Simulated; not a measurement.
## NaCu: convergence with smearing width

Input of the first run (smearing width 0.3 eV); the others differ in this setting and in those tied to it:

input.yaml

```yaml
crystal:
  lattice:
    - [1.29781017, -3.06640507, 0.0]
    - [1.29781017, 3.06640507, 0.0]
    - [0.0, 0.0, 4.55336359]
  atoms:
    - { symbol: Na, position: [0.494443, 0.505707, 0.511852] }
    - { symbol: Cu, position: [0.493208, 0.489586, 0.00012] }
hamiltonian:
  xc: pbe
  pseudopotentials: { kind: nc, accuracy: standard }
kpoints:
  mp_grid: { grid: [8, 8, 4] }
scf:
  occupations: { method: methfessel_paxton, width: 0.3 }
output:
  forces: true
  stress: true
  eigenvalues: true
```

Potentials or basis: PseudoDojo standard (PBE files).

Run with:

```sh
$ dft run input.yaml --threads 2 --pin off --max-ram 5632MiB --backend cpu --events-out ev --progress --plain --runs-dir out
```

The cell isn't the ideal one: atoms moved at random, drawn with an rms of 0.05 Å.

The cell was built by a generator and needn't be a form met in nature.

Hardware: 2 threads of Arm Neoverse V2, on a shared host.

| smearing width | energy less the tightest run, at zero smearing (meV/atom) | SCF cycles | CPU time (s) | peak memory (GiB) |
| --- | --- | --- | --- | --- |
| 0.3 eV | -0.58 | 10 | 30 | 0.57 |
| 0.2 eV | -0.33 | 10 | 30 | 0.57 |
| 0.15 eV | -0.32 | 10 | 30 | 0.57 |
| 0.1 eV | -0.21 | 10 | 30 | 0.57 |
| 0.05 eV | -0.05 | 10 | 29 | 0.57 |
| 0.025 eV | -0.01 | 10 | 28 | 0.57 |
| 0.01 eV | -0.01 | 10 | 28 | 0.57 |
| 0.005 eV | 0.00 | 10 | 29 | 0.57 |

Against the tightest run, the energy stays within 1 meV/atom from 0.3 eV on. Narrower smearing needs a denser k mesh, so at a fixed mesh the narrowest width isn't the most accurate. The tightest run that finished is the yardstick and may itself not be fully converged.
